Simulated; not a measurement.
**Sr on Mg(0001): change of the work function**

Wanted: Δφ(θ) for Sr/Mg(0001), starting from the hcp site.

Method: plane-wave DFT, RPBE, built-in PAW, in the first sound run; inputs show where later runs differ.

**1. The starting structure**

The cell holds 4 atoms: 4 Mg. Its edges and angles: a = 3.210 Å, b = 3.210 Å, c = 25.820 Å, α = 90.0°, β = 90.0°, γ = 60.0°. Vacuum lies along c.

**2. The clean slab**

The bare slab comes first, as the zero from which every change is counted. The two lowest layers are held at bulk places and the upper ones relax. The dipole correction removes the false field that a one-sided slab makes across the periodic vacuum, so each face gets a flat vacuum level of its own.

Input file input.yaml:

```yaml
crystal:
  lattice:
    - [3.21, 0.0, 0.0]
    - [1.605, 2.7799415461, 0.0]
    - [0.0, 0.0, 25.81956]
  atoms:
    - { symbol: Mg, position: [0.6666666667, 0.6666666667, 0.3485729424] }
    - { symbol: Mg, position: [0.0, 0.0, 0.4495243141] }
    - { symbol: Mg, position: [0.6666666667, 0.6666666667, 0.5504756859] }
    - { symbol: Mg, position: [0.0, 0.0, 0.6514270576] }
kpoints:
  mp_grid: { grid: [11, 11, 1] }
hamiltonian:
  xc: rpbe
scf:
  occupations: { method: fermi_dirac, width: 0.1 }
  convergence: { dr2_threshold: 1.0e-08 }
efield:
  axis: 3
  dipole_correction: true
  ramp_position: 0.97
  ramp_width: 0.06
relax:
  f_tol: 0.02
  max_steps: 60
  constraints: [{ sites: [0, 1] }]
output:
  write_potential: true
  write_density: true
  volumetric_format: npy
```

Run with:

```bash
$ dft run input.yaml --threads 4 --pin off --max-ram 12288MiB --backend cpu --events-out ev --progress --plain --runs-dir out
```

Numbers of over 12 decimals in the logs are rounded to 6 here.

What it wrote:

```text
Engine: dft, aarch64-unknown-linux-gnu
Pseudopotentials: kind: paw
Pseudopotential: Mg, paw, valence charge 10, recommended cutoff 420 eV (normal), Mg.paw
Functional definition: RPBE
  parameter kappa = 0.804
  parameter beta = 0.066725
  exchange = rpbe_x(kappa = kappa, mu = beta*pi^2/3)
  correlation = pbe_c(beta = beta)
Crystal: 4 atoms, lattice volume = 230.404 Å³
Basis set: ecut = 420 eV, 4575 PW (Γ), exchange–correlation on 48×48×360 points (8 copies of the dense FFT grid, shifted against one another)
Bands: 24, of which v1, the nominal top of the filled ones, is band 20 counted from 1 (19 counted from 0)
Symmetry: 6 space group operations
k-points: 16 of 121 (time reversal used)
Non-local potential: Mg, projectors of the file, l = 0: 3, l = 1: 2, l = 2: 1
PAW form: soft (Blöchl's): semilocal exchange-correlation on the pseudo side does not see the compensation charge
PAW frozen core: Mg, regenerated for the run's functional, and the local potential with it (the file was generated under x = pbe(κ = 0.804, μ = 0.219515), c = pbe(β = 0.066725))
PAW one-centre angular grid: Mg, 110 points (default); XC on 64 Gauss nodes
Initial density: superposition of atomic densities (neutral atoms: chi_scale 0, normalization atom), corrected by the library's trained network
Initial wavefunctions: pseudopotential atomic-orbital guess
Functional: x = rpbe, c = pbe(β = 0.066725)
SCF iter   1: F=—  HF=-7705.954086 eV  |F-HF|=—  |Δ(HF+E_count)|=         —  Δρ=1.73e-3  dr2=5.33e-3  ethr=1.77e-3  p=0.000 e·Å  D=2.46e-14 V/Å  ΔV_dip=-0.00 eV  dr2_dipole=9.38e-9  V_vac-E_F(+/−)=3.70/3.70 eV  ⟨swp⟩=8.5  Hψ=1979  notcnv=0
efield: sawtooth ramp at fractional position 0.9700 (set: `efield.ramp_position`, or a place that a band, a saddle search or an elastic batch's reference lends), width 0.0600; the density the first Hamiltonian is built on has a dipole p = 0.000 e·Å; the dipole correction subtracts the counter field D = 2.46e-14 V/Å, which shifts the + side's vacuum level by -0.00 eV against the − side's; the planar-averaged density in the ramp window peaks in size at 1.5e-5 e/Å³
preconditioner: auto → LDOS  [metal: Δε(μ)=0.105 eV  Ē_g=4.534 eV  σ=0.100 eV  W_gap=0.26  n_scr=16 (ndim 8)  ℏωp=6.9 eV  f_vac=0.528  D(μ)=2.16/eV (n_scr^D=10)  β→1.0]
SCF iter   2: F=—  HF=-7705.954284 eV  |F-HF|=—  |Δ(HF+E_count)|=   1.98e-4  Δρ=7.86e-4  dr2=1.29e-3  ethr=1.33e-5  p=0.000 e·Å  D=3.35e-6 V/Å  ΔV_dip=-0.00 eV  dr2_dipole=8.20e-9  V_vac-E_F(+/−)=3.70/3.70 eV  ⟨swp⟩=2.1  Hψ=864  notcnv=0
SCF iter   3: F=—  HF=-7705.953639 eV  |F-HF|=—  |Δ(HF+E_count)|=   6.45e-4  Δρ=1.83e-4  dr2=9.78e-5  ethr=3.23e-6  p=0.000 e·Å  D=1.10e-6 V/Å  ΔV_dip=-0.00 eV  dr2_dipole=8.58e-10  V_vac-E_F(+/−)=3.70/3.70 eV  ⟨swp⟩=2.0  Hψ=711  notcnv=0
SCF iter   4: F=—  HF=-7705.953696 eV  |F-HF|=—  |Δ(HF+E_count)|=   5.75e-5  Δρ=2.71e-5  dr2=2.85e-6  ethr=2.45e-7  p=-0.000 e·Å  D=-1.49e-7 V/Å  ΔV_dip=0.00 eV  dr2_dipole=8.10e-12  V_vac-E_F(+/−)=3.68/3.68 eV  ⟨swp⟩=3.0  Hψ=681  notcnv=0
SCF iter   5: F=—  HF=-7705.953677 eV  |F-HF|=—  |Δ(HF+E_count)|=   1.92e-5  Δρ=6.92e-6  dr2=3.29e-7  ethr=7.11e-9  p=-0.000 e·Å  D=-2.53e-8 V/Å  ΔV_dip=0.00 eV  dr2_dipole=1.65e-12  V_vac-E_F(+/−)=3.68/3.68 eV  ⟨swp⟩=2.5  Hψ=725  notcnv=0
SCF iter   6: F=—  HF=-7705.953677 eV  |F-HF|=—  |Δ(HF+E_count)|=   1.65e-7  Δρ=2.43e-6  dr2=4.33e-8  ethr=8.23e-10  p=-0.000 e·Å  D=-6.00e-9 V/Å  ΔV_dip=0.00 eV  dr2_dipole=2.34e-13  V_vac-E_F(+/−)=3.68/3.68 eV  ⟨swp⟩=3.0  Hψ=675  notcnv=0
SCF iter   7: F=-7705.953677 eV  HF=-7705.953677 eV  |F-HF|=9.77e-10  |Δ(HF+E_count)|=   3.39e-8  Δρ=4.91e-7  dr2=2.04e-9  ethr=2.50e-11  p=0.000 e·Å  D=1.04e-8 V/Å  ΔV_dip=-0.00 eV  dr2_dipole=5.62e-14  V_vac-E_F(+/−)=3.68/3.68 eV  ⟨swp⟩=9.3  Hψ=2153  notcnv=0
SCF 1 converged in 7 iterations: F = -7705.953677 eV  dr2 = 2.04e-9
  greatest PAW one-centre occupation: 1.000 electrons in one spin orbital (limit 2), on the Mg atom at site 1 (counted from 0), in its partial waves of l = 0
relax step   1: F+E_penalty+E_count = -7705.95367745 eV  Δ(F+E_penalty+E_count) = +0.000e0 eV  max|allowed force component| = 7.131e-2 eV/Å  Δτ_max = 0.0000 Å  (7 SCF iters, accepted)
Initial density: handed on by an earlier stage of this run
Initial wavefunctions: those handed on with the density
iter 1 solved again at ethr=2.73e-5 eV; its pass at ethr=3.10e-3 eV (dr2=1.09e-2 eV) is discarded
SCF iter   1: F=—  HF=-7705.955793 eV  |F-HF|=—  |Δ(HF+E_count)|=         —  Δρ=4.49e-4  dr2=2.63e-3  ethr=2.73e-5  p=0.000 e·Å  D=7.10e-9 V/Å  ΔV_dip=-0.00 eV  dr2_dipole=1.53e-5  V_vac-E_F(+/−)=3.67/3.67 eV  ⟨swp⟩=2.0  Hψ=1461  notcnv=0
efield: sawtooth ramp at fractional position 0.9700 (set: `efield.ramp_position`, or a place that a band, a saddle search or an elastic batch's reference lends), width 0.0600; the density the first Hamiltonian is built on has a dipole p = 0.000 e·Å; the dipole correction subtracts the counter field D = 7.10e-9 V/Å, which shifts the + side's vacuum level by -0.00 eV against the − side's; the planar-averaged density in the ramp window peaks in size at 5.7e-7 e/Å³
preconditioner: auto → LDOS  [metal: Δε(μ)=0.081 eV  Ē_g=4.506 eV  σ=0.100 eV  W_gap=0.20  n_scr=16 (ndim 8)  ℏωp=6.9 eV  f_vac=0.530  D(μ)=2.27/eV (n_scr^D=10)  β→1.0]
SCF iter   2: F=—  HF=-7705.955726 eV  |F-HF|=—  |Δ(HF+E_count)|=   6.68e-5  Δρ=1.46e-4  dr2=1.06e-4  ethr=6.56e-6  p=-0.000 e·Å  D=-2.50e-4 V/Å  ΔV_dip=0.01 eV  dr2_dipole=5.36e-7  V_vac-E_F(+/−)=3.69/3.68 eV  ⟨swp⟩=2.0  Hψ=428  notcnv=0
SCF iter   3: F=—  HF=-7705.955742 eV  |F-HF|=—  |Δ(HF+E_count)|=   1.56e-5  Δρ=4.72e-5  dr2=1.82e-5  ethr=2.65e-7  p=0.000 e·Å  D=8.21e-5 V/Å  ΔV_dip=-0.00 eV  dr2_dipole=7.76e-7  V_vac-E_F(+/−)=3.68/3.68 eV  ⟨swp⟩=2.0  Hψ=654  notcnv=0
SCF iter   4: F=—  HF=-7705.955762 eV  |F-HF|=—  |Δ(HF+E_count)|=   2.00e-5  Δρ=8.22e-6  dr2=4.31e-7  ethr=4.56e-8  p=0.000 e·Å  D=9.23e-5 V/Å  ΔV_dip=-0.00 eV  dr2_dipole=1.66e-11  V_vac-E_F(+/−)=3.68/3.68 eV  ⟨swp⟩=2.0  Hψ=451  notcnv=0
SCF iter   5: F=—  HF=-7705.955743 eV  |F-HF|=—  |Δ(HF+E_count)|=   1.85e-5  Δρ=2.39e-6  dr2=4.37e-8  ethr=1.08e-9  p=0.000 e·Å  D=1.24e-4 V/Å  ΔV_dip=-0.00 eV  dr2_dipole=2.77e-9  V_vac-E_F(+/−)=3.68/3.68 eV  ⟨swp⟩=2.2  Hψ=658  notcnv=0
SCF iter   6: F=-7705.955743 eV  HF=-7705.955743 eV  |F-HF|=1.86e-9  |Δ(HF+E_count)|=   2.99e-8  Δρ=5.56e-7  dr2=2.68e-9  ethr=2.50e-11  p=0.000 e·Å  D=1.40e-4 V/Å  ΔV_dip=-0.00 eV  dr2_dipole=1.22e-10  V_vac-E_F(+/−)=3.68/3.68 eV  ⟨swp⟩=9.2  Hψ=2232  notcnv=0
SCF 2 converged in 6 iterations: F = -7705.955743 eV  dr2 = 2.68e-9
relax step   2: F+E_penalty+E_count = -7705.95574320 eV  Δ(F+E_penalty+E_count) = -2.066e-3 eV  max|allowed force component| = 2.400e-2 eV/Å  Δτ_max = 0.0553 Å  (6 SCF iters, accepted)
SCF iter   1: F=—  HF=-7705.956042 eV  |F-HF|=—  |Δ(HF+E_count)|=         —  Δρ=1.84e-4  dr2=8.54e-4  ethr=7.74e-6  p=0.000 e·Å  D=1.40e-4 V/Å  ΔV_dip=-0.00 eV  dr2_dipole=1.57e-4  V_vac-E_F(+/−)=3.67/3.68 eV  ⟨swp⟩=4.1  Hψ=1076  notcnv=0
efield: sawtooth ramp at fractional position 0.9700 (set: `efield.ramp_position`, or a place that a band, a saddle search or an elastic batch's reference lends), width 0.0600; the density the first Hamiltonian is built on has a dipole p = 0.000 e·Å; the dipole correction subtracts the counter field D = 1.40e-4 V/Å, which shifts the + side's vacuum level by -0.00 eV against the − side's; the planar-averaged density in the ramp window peaks in size at 7.9e-7 e/Å³
preconditioner: auto → LDOS  [metal: Δε(μ)=0.066 eV  Ē_g=4.503 eV  σ=0.100 eV  W_gap=0.16  n_scr=16 (ndim 8)  ℏωp=6.9 eV  f_vac=0.530  D(μ)=2.29/eV (n_scr^D=10)  β→1.0]
SCF iter   2: F=—  HF=-7705.956002 eV  |F-HF|=—  |Δ(HF+E_count)|=   3.95e-5  Δρ=7.85e-5  dr2=1.09e-4  ethr=2.13e-6  p=0.000 e·Å  D=2.31e-4 V/Å  ΔV_dip=-0.01 eV  dr2_dipole=2.62e-5  V_vac-E_F(+/−)=3.67/3.68 eV  ⟨swp⟩=1.4  Hψ=518  notcnv=0
SCF iter   3: F=—  HF=-7705.956000 eV  |F-HF|=—  |Δ(HF+E_count)|=   1.67e-6  Δρ=2.27e-5  dr2=1.20e-5  ethr=2.73e-7  p=0.000 e·Å  D=2.38e-4 V/Å  ΔV_dip=-0.01 eV  dr2_dipole=5.04e-6  V_vac-E_F(+/−)=3.67/3.68 eV  ⟨swp⟩=2.0  Hψ=441  notcnv=0
SCF iter   4: F=—  HF=-7705.956018 eV  |F-HF|=—  |Δ(HF+E_count)|=   1.79e-5  Δρ=8.49e-6  dr2=7.51e-7  ethr=2.99e-8  p=0.000 e·Å  D=2.16e-4 V/Å  ΔV_dip=-0.01 eV  dr2_dipole=4.69e-8  V_vac-E_F(+/−)=3.67/3.68 eV  ⟨swp⟩=2.0  Hψ=440  notcnv=0
SCF iter   5: F=—  HF=-7705.955996 eV  |F-HF|=—  |Δ(HF+E_count)|=   2.21e-5  Δρ=1.15e-6  dr2=3.38e-8  ethr=1.88e-9  p=0.000 e·Å  D=2.28e-4 V/Å  ΔV_dip=-0.01 eV  dr2_dipole=2.12e-8  V_vac-E_F(+/−)=3.67/3.68 eV  ⟨swp⟩=2.0  Hψ=448  notcnv=0
SCF iter   6: F=-7705.955996 eV  HF=-7705.955996 eV  |F-HF|=1.66e-9  |Δ(HF+E_count)|=   1.12e-8  Δρ=4.85e-7  dr2=3.06e-9  ethr=2.50e-11  p=0.000 e·Å  D=2.38e-4 V/Å  ΔV_dip=-0.01 eV  dr2_dipole=1.34e-9  V_vac-E_F(+/−)=3.67/3.68 eV  ⟨swp⟩=9.0  Hψ=2236  notcnv=0
SCF 3 converged in 6 iterations: F = -7705.955996 eV  dr2 = 3.06e-9
relax step   3: F+E_penalty+E_count = -7705.95599613 eV  Δ(F+E_penalty+E_count) = -2.529e-4 eV  max|allowed force component| = 1.676e-3 eV/Å  Δτ_max = 0.0199 Å  (6 SCF iters, accepted)
NSCF: frozen V_eff on 16 k-points
the band table was solved once a step of the walk had ended and its energy, with any forces and stress, was formed, with the checks that follow a solve (2183 applications of the Hamiltonian). They found nothing against the state; the energy, forces and stress were not computed again (output.eigenvalues in the input reference)
WARN: The input density's exchange-correlation potential varies sharply where the density is thin. Do not read a vacuum level from v_tot or v_xc, or from such a field of the output density. On a cell that repeats whose density bears no net charge and no dipole along the vacuum's axis use v_es (v_loc + v_h of the components); under efield.dipole_correction with no amplitude use v_es + v_field, which holds any external [...]
SCF converged after 6 iterations
Free energy (F): -7705.955996 eV
Harris-Foulkes:  -7705.955996 eV  (|F-HF|=1.66e-9)
Internal energy: -7705.885386 eV  (E = F + TS)
E sigma→0 (E₀):  -7705.920691 eV
Entropy (-TS):   -0.070610 eV (-17.652 meV/atom)
Fermi energy:    0.134780 eV
Dipole field:    D = 0.000284 V/Å  (p = 0.000361 e·Å, saw-weighted, corrected)
Work function:   Φ+ = 3.6728 eV   Φ− = 3.6801 eV
Levels:          The Fermi level and band energies are counted from a zero that moves with the ramp; work functions are not
--- Per-component energies (eV) ---
  E_band       = -1651.387249
  E_kinetic    = 296.742065
  E_local      = -31860.559473  (includes V_loc(G=0)·N_el)
  E_nonlocal   = 382.573317
  E_hartree    = 14892.343855
  E_xc         = -112.349058
  E_vxc        = -144.214120  (∫ρ·V_xc dr)
  E_paw        = -1180.660635  (= ΣΔE_a)
  E_vpaw       = -110.614509  (= ΣTr[D̂ρ^β])
  E_aug_tail   = -0.000020  (compensation charges beyond the density's cutoff)
  E_efield     = 0.000000  (sawtooth field / dipole correction)
  E_vefield    = -0.000261  (∫n·V_field dr)
  E_ewald      = 9876.126731
  E_core_change = -0.102168  (= ΣΔE_core)
  E_smearing   = -0.070610  (= −TS)
  E_closure    = -0.000000  (closes the sum)
  Σ components = -7705.955996   (vs F -7705.955996, Δ=0.00e0)
--- Forces (eV/Å), atoms counted from 1 ---
  atom   1  Mg    -0.00000000     0.00000000    -0.07278082
  atom   2  Mg     0.00000000    -0.00000000     0.07034811
  atom   3  Mg    -0.00000000     0.00000000     0.00167562
  atom   4  Mg     0.00000000    -0.00000000     0.00075672
  max |Σ_I F_I| component: 3.79e-7 eV/Å
--- Band table (eV; the first three rows and the last of 16) ---
  k-point 0: bands = [... 16 lower, -6.3714, -5.5936, -4.3305, -2.6064, -0.8718, 1.3080, 2.8450, 3.6346]
  k-point 1: bands = [... 16 lower, -6.2100, -5.4333, -4.1715, -2.4483, -0.7213, 1.4596, 2.9999, 3.7914]
  k-point 2: bands = [... 16 lower, -5.7276, -4.9540, -3.6966, -1.9769, -0.2696, 1.9073, 3.4580, 4.2575]
  k-point 15: bands = [... 16 lower, -0.6376, -0.5857, 0.0521, 0.1117, 0.9906, 1.2063, 1.3833, 2.3460]
--- Relaxed structure (3 steps of the walk, 3 accepted, 0 SCFs on fresh bases) ---
  F+E_penalty+E_count = -7705.95599613 eV   max|allowed force component| = 1.676e-3 eV/Å
  atoms:
    - { symbol: Mg, position: [0.666667, 0.666667, 0.348573] }
    - { symbol: Mg, position: [0.0, 0.0, 0.449524] }
    - { symbol: Mg, position: [0.666667, 0.666667, 0.551128] }
    - { symbol: Mg, position: [0, 0, 0.654342] }
```

Run time: 4.2 s. Hardware: 4 threads of Arm Neoverse V2, shared host; peak memory 0.46 GiB.

The steps of the relaxation:

```
step  energy less that of the first step (eV)  largest force component (eV/Å)
   1                                   0.0000                          0.0713
   2                                  -0.0021                          0.0240
   3                                  -0.0023                          0.0017
```

The run keeps the 6 symmetry operations that it works with, so distortions that break them were not tested.

The atoms that moved most (Å):

```
atom     dx     dy     dz  length
 Mg4  0.000  0.000  0.075   0.075
 Mg3  0.000  0.000  0.017   0.017
```

Final coordinates:

```xyz
4
Lattice="3.2100 0.0000 0.0000 1.6050 2.7799 0.0000 0.0000 0.0000 25.8196" Properties=species:S:1:pos:R:3
Mg    3.2100    1.8533    9.0000
Mg    0.0000    0.0000   11.6065
Mg    3.2100    1.8533   14.2299
Mg    0.0000    0.0000   16.8948
```

This step gave:

| Item | Value |
| --- | --- |
| energy at zero smearing | -7705.9207 eV |
| work function, upper face | 3.673 eV |
| dipole along the normal | 3.61e-4 e·Å |

Running mean over 2.60652 Å of the planar mean; the ramp of the sawtooth is left out. Electron's electrostatic potential energy less the Fermi level against z:

z (Å), electron's electrostatic potential energy less the Fermi level (eV) and a bar from the least value:
```
        4       3.68 ##############################
        5       3.66 ##############################
        6       3.53 #############################
        7       2.49 #########################
        8      -2.16 #######
        9      -4.06 
       10      -4.08 
       11      -4.08 
       12      -4.04 
       13      -3.97 
       14      -4.05 
       15      -3.93 #
       16      -3.89 #
       17      -4.01 
       18      -1.63 #########
       19       2.71 ##########################
       20       3.55 ##############################
       21       3.66 ##############################
       22       3.67 ##############################
```

The relaxation took 3 steps and lowered the energy by 0.0023 eV; the largest force on the free atoms ends at 0.0017 eV/Å.

The work function of the upper face is 3.67 eV.

(Part 1 of 5 ends here.)

[Logs are printed without paths, hosts, clocks, repeated set-up lines and the standing remarks that a program may print on its own settings, such as how far it seeks lower states.]

[Hosts, paths, dates, database ids (printed as entryN), source tags and the programs' standing remarks are cut or masked in the printed files.]

[Maps of the electrostatic potential energy from the program leave out the sawtooth potential of an applied field or a dipole correction, so their vacuum need not be flat; planar profiles and work functions include it.]
